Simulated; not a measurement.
Method: DFT PBE, scalar-relativistic, plane waves, PAW. Settings: cutoff 420 eV, Γ-centred meshes spaced at most about 0.3 Å⁻¹ (2π included), Gaussian smearing. Spin is collinear.

These are static total energies at zero pressure.

Compare these two cells of LaTiF5, each relaxed at this level.

1. (parallel moments up to 1.4 μB)

```xyz
7
Lattice="3.7582 0.0000 0.0000 0.0000 3.7582 0.0000 0.0000 0.0000 6.0700" Properties=species:S:1:pos:R:3 pbc="T T T"
La    0.0000    0.0000    0.0000
Ti    1.8791    1.8791    3.0350
F     1.8791    1.8791    0.0000
F     0.0000    1.8791    1.7705
F     1.8791    0.0000    1.7705
F     0.0000    1.8791    4.2995
F     1.8791    0.0000    4.2995
```

2. (parallel moments up to 1.3 μB)

```xyz
14
Lattice="4.7886 -3.5085 0.0000 4.7886 3.5085 0.0000 -3.3874 0.0000 7.3306" Properties=species:S:1:pos:R:3 pbc="T T T"
La    2.2480    0.3717    5.4979
La    3.9417   -0.3717    1.8326
Ti    0.0000    0.0000    0.0000
Ti   -1.6937    0.0000    3.6653
F     1.5740   -1.3355    7.0987
F     4.6157    1.3355    0.2319
F     3.2677    1.3355    3.4334
F     2.9220   -1.3355    3.8972
F     3.9417   -2.8327    1.8326
F     2.2480    2.8327    5.4979
F     1.8498   -0.1667    0.8738
F     4.3399    0.1667    6.4568
F     6.0336   -0.1667    2.7915
F     0.1561    0.1667    4.5391
```

Task: Which is lower in energy, and by how much?

Result: Cell 2 is lower, by 65 meV/atom. Cell 1 has space group P4/mmm (No. 123), 12.2 Å³/atom and a gap of 0.07 eV on its mesh; cell 2 has space group C2/c (No. 15), 17.6 Å³/atom and a gap of 0.24 eV. Counting F atoms around La and Ti (those within 1.25 times the shortest such distance or 1.15 times the sum of covalent radii, 1.27 where that leaves under three), cell 1 has La 12, Ti 8 and cell 2 has La 7, Ti 6. The lower one is the more open, so pressure narrows the difference. In cell 1, La is surrounded by 12 F at 2.58–2.66 Å, 4 La at 3.76 Å and 8 Ti at 4.03 Å; Ti is surrounded by 8 F at 2.26 Å, 2 F at 3.03 Å, 4 Ti at 3.76 Å and 8 La at 4.03 Å; around F on a site of symmetry 4/mmm lie 8 F at 2.58 Å, 4 La at 2.66 Å and 2 Ti at 3.03 Å; 1 more site not described. In cell 2, around La lie 7 F at 2.31–2.50 Å and 2 Ti at 3.73 Å; Ti has 6 F at 2.05–2.19 Å and 2 La at 3.73 Å; F on a site of symmetry 1 has 1 Ti at 2.19 Å and 2 La at 2.44–2.50 Å; 2 more sites not described. Both come from invented guesses.

Kohn–Sham gaps at this level usually fall short of measured ones. The magnetic state reached may not be the lowest. Cells relaxed within their symmetry can be saddle points. Some types were kept out of the candidates beforehand, so the set may lack a known form.
